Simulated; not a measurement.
Level of theory: DFT PBE, scalar-relativistic, plane waves, PAW. Several structures of In2S from a search were relaxed, and the powder pattern of one of them was computed from 10° to 70° in 2θ (λ = 1.5406 Å).

Cu Kα1 powder pattern (kinematic, no thermal factors).
| 2θ (°) | relative intensity |
| --- | --- |
| 26.59 | 40 |
| 27.51 | 39 |
| 27.99 | 21 |
| 34.06 | 100 |
| 38.98 | 13 |
| 42.53 | 6 |
| 44.64 | 7 |
| 46.94 | 32 |
| 50.87 | 5 |
| 54.76 | 5 |
| 55.27 | 6 |
| 55.54 | 18 |
| 57.58 | 15 |
| 57.84 | 3 |
| 59.26 | 19 |
| 62.61 | 3 |
| 64.75 | 3 |
| 65.19 | 9 |
| 66.78 | 2 |

Question: Which structure gives it?
A.

```
In S
1.0
     1.95322    1.12769    6.33080
    -1.95322    1.12769    6.33080
     0.00000   -2.25538    6.33080
In S
2 1
Direct
  0.80221 0.80221 0.80221
  0.99024 0.99024 0.99024
  0.56632 0.56632 0.56632
```

B.

```
In S
1.0
     2.00764    1.15911   11.49057
    -2.00764    1.15911   11.49057
     0.00000   -2.31822   11.49057
In S
4 2
Direct
  0.63376 0.63376 0.63376
  0.79766 0.79766 0.79766
  0.20234 0.20234 0.20234
  0.36624 0.36624 0.36624
  0.07935 0.07935 0.07935
  0.92065 0.92065 0.92065
```

C.

```
In S
1.0
     3.86810    0.00000    0.00000
    -1.93405    3.34988    0.00000
     0.00000    0.00000   12.74251
In S
4 2
Direct
  0.66667 0.33333 0.39130
  0.66667 0.33333 0.10870
  0.33333 0.66667 0.89130
  0.33333 0.66667 0.60870
  0.33333 0.66667 0.25000
  0.66667 0.33333 0.75000
```

D.

```
In S
1.0
     4.04385    0.00000    0.00000
    -2.02193    3.50208    0.00000
     0.00000    0.00000    5.67750
In S
2 1
Direct
  0.33333 0.66667 0.29350
  0.66667 0.33333 0.70650
  0.00000 0.00000 0.00000
```

Answer: C. Its strongest line, at 2θ = 34.06°, has d = λ/(2 sin θ) = 2.630 Å and is the (1 0 3) reflection of the conventional P6_3/mmc cell with a = 3.868 Å, c = 12.743 Å. The others have their strongest lines at 26.7° (R3m); 30.0° (P-3m1); 31.5° (R-3m). In energy it lies 29 meV/atom above the lowest of those shown.

These are computed cells and needn't be stable.

Run times: 4 of the runs behind this (PBE cell relaxation; inputs of 3 to 6 atoms) took 57 s to 6.3 min of wall time each, on one thread of Intel Xeon Platinum 8259CL (Skylake/Cascade Lake). Launch command: `dft run input.yaml --threads 1 --pin off --max-ram 2560MiB --backend cpu --events-out ev --progress --plain --runs-dir out`. The hosts were shared, and the program was a development build.
